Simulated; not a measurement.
**Notes on AlN**

```yaml
crystal:
  lattice:
    - [3.11471, 0.00000, 0.00000]
    - [0.23953, -5.05976, 0.00000]
    - [0.00000, 0.00000, 18.15809]
  atoms:
    - { symbol: Al, position: [0.76222, 0.97531, 0.11789] }
    - { symbol: Al, position: [0.25032, 0.99828, 0.26824] }
    - { symbol: Al, position: [0.76300, 0.97180, 0.40830] }
    - { symbol: Al, position: [0.23447, 0.03065, 0.57096] }
    - { symbol: Al, position: [0.73639, 0.54005, 0.02441] }
    - { symbol: Al, position: [0.23542, 0.47225, 0.17595] }
    - { symbol: Al, position: [0.75701, 0.48847, 0.31295] }
    - { symbol: Al, position: [0.19125, 0.48603, 0.46576] }
    - { symbol: N, position: [0.68853, 0.34562, 0.11874] }
    - { symbol: N, position: [0.25674, 0.33737, 0.26556] }
    - { symbol: N, position: [0.68678, 0.33791, 0.41420] }
    - { symbol: N, position: [0.21562, 0.37000, 0.55734] }
    - { symbol: N, position: [0.74617, 0.89423, 0.02434] }
    - { symbol: N, position: [0.24967, 0.87799, 0.15912] }
    - { symbol: N, position: [0.74546, 0.84466, 0.31761] }
    - { symbol: N, position: [0.20874, 0.88371, 0.46461] }
```

The numbers come from plane-wave PAW DFT: PBE, no spin polarisation, 420 eV, 6×4×1 Γ-centred k points, fermi-dirac occupations (width 0.1 eV). Nothing was relaxed.

Problem. Is it stable against the elements?

Solution. -0.50 eV an atom against the elements' usual phases (free molecules for gases, crystals otherwise, with no correction for O₂ or N₂), so it is bound against them; other compounds may still compete. Relaxing would lower it.

Problem. Is there a gap?

Solution. Counting bands on this mesh leaves a gap of 0.11 eV, but it is narrow, so a finer mesh and a narrower smearing would have to settle it.

Problem. Which atom feels the largest force, and which way?

Solution. The largest is on N14: 5.42 eV/Å, components (1.12, 2.36, 4.75). It makes 133° with the line to a nearest neighbour, Al1 at 1.74 Å.

Origin: a slab in vacuum, so it need not be a known compound. Caveats: the exchange-correlation potential is rough where the density is thin; the k mesh is coarse if the cell is a metal; atoms or cell far from equilibrium; the gap is not wide against the smearing; stress is the mean over slab and vacuum.

Run time: the run behind this (16 atoms in its input) needed 26 s (wall time) on 2 threads (processor not recorded). The program was a development build.
